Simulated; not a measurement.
## An added F started as a split pair with an O atom in cubic perovskite SrTiO3, 41 atoms, charge 0

The calculation used DFT, PBEsol, PAW, plane waves.

Command:

```sh
dft run in.yaml --threads 7 --pin off --max-ram 13300MiB --runs-dir r --events-out ev --progress --plain
```

The input less its lattice and atoms (starting moments on atoms near the defect: 1 μB in all):

```yaml
crystal:
  symmetry: { detect: false }
kpoints:
  mp_grid: { grid: [1, 1, 1], shift: [0.25, 0.25, 0.25] }
hamiltonian:
  xc: pbesol
magnetization:
  spin_polarized: true
scf:
  occupations: { method: fermi_dirac, width: 0.01 }
relax:
  f_tol: 0.03
  max_steps: 80
  escape_saddle: false
  adjacent_minimum: "off"
output:
  forces: true
  eigenvalues: true
  populations: true
```

Start:

```xyz
41
Lattice="7.7828 0.0000 0.0000 0.0000 7.7828 0.0000 0.0000 0.0000 7.7828" Properties=species:S:1:pos:R:3 pbc="T T T"
Sr    7.7669    7.7507    0.0097
Sr    0.0160    7.7493    3.8861
Sr    7.7725    3.9356    7.7734
Sr    0.0253    3.8810    3.9063
Sr    3.8449    7.7527    7.7636
Sr    3.8970    0.0211    3.9135
Sr    3.8899    3.9033    0.0262
Sr    3.8932    3.8963    3.9285
Ti    1.9584    1.9250    1.9714
Ti    1.9351    1.9454    5.8476
Ti    1.9398    5.8101    1.9714
Ti    1.9694    5.8141    5.8263
Ti    5.8524    1.9071    1.8817
Ti    5.8339    1.9339    5.8492
Ti    5.8263    5.8013    1.9603
Ti    5.8172    5.8480    5.8299
O     1.9657    1.9323    7.7818
O     1.4380    1.4580    3.8694
O     1.9477    5.8387    7.7766
O     1.9120    5.8077    3.9067
O     5.8200    1.9545    7.7688
O     5.8449    1.9649    3.8999
O     5.8604    5.8368    0.0013
O     5.8252    5.8674    3.8743
O     0.0133    1.9574    1.9842
O     7.7728    1.9403    5.8228
O     7.7356    5.8329    1.9514
O     7.7435    5.8338    5.8040
O     3.9037    1.9503    1.9675
O     3.8775    1.9621    5.8734
O     3.8956    5.8373    1.9064
O     3.9004    5.8536    5.8350
O     1.9375    7.7698    1.9323
O     1.9425    0.0254    5.8152
O     1.9788    3.9137    1.9500
O     1.9303    3.9016    5.8401
O     5.8478    7.7474    1.9469
O     5.8518    0.0366    5.8332
O     5.8332    3.8926    1.9741
O     5.8310    3.9015    5.8236
F     2.4214    2.3856    3.8836
```

Steps:

| step | energy less the first (eV) | largest force component (eV/Å) |
| --- | --- | --- |
| start | 0.000 | 10.215 |
| 1 | -3.145 | 6.673 |
| 2 | -4.731 | 1.822 |
| 3 | -5.154 | 1.058 |
| 4 | -5.555 | 1.383 |
| 5 | -5.865 | 1.002 |
| 6 | -6.112 | 0.287 |
| 7 | -6.145 | 0.338 |
| 8 | -6.173 | 0.342 |
| 9 | -6.218 | 0.257 |
| 10 | -6.234 | 0.146 |
| 11 | -6.238 | 0.040 |
| 12 | -6.239 | 0.022 |

A structure on the way, about -4.73 eV from the start:

```
Sr Ti O F
1.0
     7.78282    0.00000    0.00000
     0.00000    7.78282    0.00000
     0.00000    0.00000    7.78282
Sr Ti O F
8 8 24 1
Direct
  0.00172 0.99980 0.00064
  0.98064 0.98157 0.50098
  0.99951 0.49992 0.00010
  0.99945 0.49426 0.50163
  0.49638 0.99833 0.00022
  0.50077 0.99717 0.50203
  0.49640 0.49621 0.00073
  0.53423 0.53039 0.50073
  0.24792 0.24653 0.24929
  0.24661 0.24626 0.75519
  0.25072 0.74685 0.25103
  0.25141 0.74618 0.75054
  0.74909 0.24733 0.24427
  0.74810 0.24749 0.75043
  0.75122 0.74843 0.24983
  0.75109 0.74918 0.75317
  0.24625 0.24677 0.00024
  0.16585 0.19569 0.49842
  0.25139 0.74693 0.99923
  0.25067 0.74672 0.50072
  0.74402 0.25319 0.99986
  0.75019 0.24806 0.50071
  0.75011 0.74933 0.00036
  0.74975 0.75637 0.50015
  0.99665 0.25608 0.22841
  0.99580 0.25179 0.77090
  0.99885 0.74991 0.25049
  0.99794 0.74954 0.74883
  0.49776 0.24373 0.23197
  0.49631 0.24257 0.76647
  0.50116 0.75052 0.25073
  0.50100 0.74973 0.74891
  0.25149 0.99803 0.23895
  0.25013 0.99827 0.75979
  0.24621 0.49979 0.23872
  0.24309 0.49794 0.75978
  0.75168 0.00009 0.24729
  0.74979 0.00066 0.75379
  0.74861 0.50157 0.25286
  0.74862 0.50067 0.74878
  0.34657 0.32637 0.49760
```

End:

```xyz
41
Lattice="7.7828 0.0000 0.0000 0.0000 7.7828 0.0000 0.0000 0.0000 7.7828" Properties=species:S:1:pos:R:3 pbc="T T T"
Sr    7.7656    0.0512    0.0329
Sr    7.7213    7.7562    3.9190
Sr    7.7814    3.8687    0.0530
Sr    7.7261    3.9342    3.9147
Sr    3.8690    7.7609    7.7792
Sr    3.9404    7.6379    3.9862
Sr    3.8626    3.9377    7.7763
Sr    3.9138    4.1251    3.9661
Ti    1.9324    1.9544    1.9868
Ti    1.9109    1.9686    5.8785
Ti    1.9389    5.8566    1.9919
Ti    1.9197    5.8610    5.8916
Ti    5.8265    1.9666    1.9611
Ti    5.7846    1.9770    5.8373
Ti    5.8391    5.8581    1.9703
Ti    5.8572    5.8524    5.9074
O     1.7945    1.9144    0.0201
O     1.2891    1.9488    4.0374
O     1.9148    5.8468    0.0395
O     1.9187    5.8115    3.9196
O     5.9090    1.9848    7.7332
O     5.8516    1.8481    3.8738
O     5.8092    5.7482    0.0143
O     5.8121    5.8685    3.9025
O     7.7527    1.8992    1.8437
O     7.6831    2.0106    5.9594
O     7.7728    5.8653    1.9628
O     7.7469    5.7193    5.8616
O     3.9864    1.9615    1.3482
O     3.8230    1.8187    5.9037
O     3.8700    5.7979    1.9699
O     3.8515    5.8899    5.8605
O     1.9969    0.0157    2.0326
O     1.8233    7.7539    5.8479
O     1.9226    3.8646    1.9883
O     1.9963    3.8788    5.8841
O     5.7823    7.7562    1.9000
O     5.8603    7.7408    5.8848
O     5.8545    3.8823    2.0197
O     5.6842    3.8791    5.7615
F     3.3221    1.9885    3.3805
```

The run converged.

Time: 100 s of wall time on 7 threads of a Neoverse-V2 processor, on a host shared with other runs; peak host memory 1.5 GiB.

(1) How much energy did the relaxation gain, and which atom moved most?

The moment started at 1 μB and ended at 1.0 μB; no other spin state is shown. The one k point has no symmetry partners, which can distort the end along one axis.

## Answers

(1) 6.24 eV in 12 steps, from a start with small random displacements (neighbours that lie too close to an added atom are first pushed off) (the gain also holds any tilting of the ideal host); atom 41 (F) moved 1.11 Å, the median atom 0.09 Å (drift of the whole cell removed).
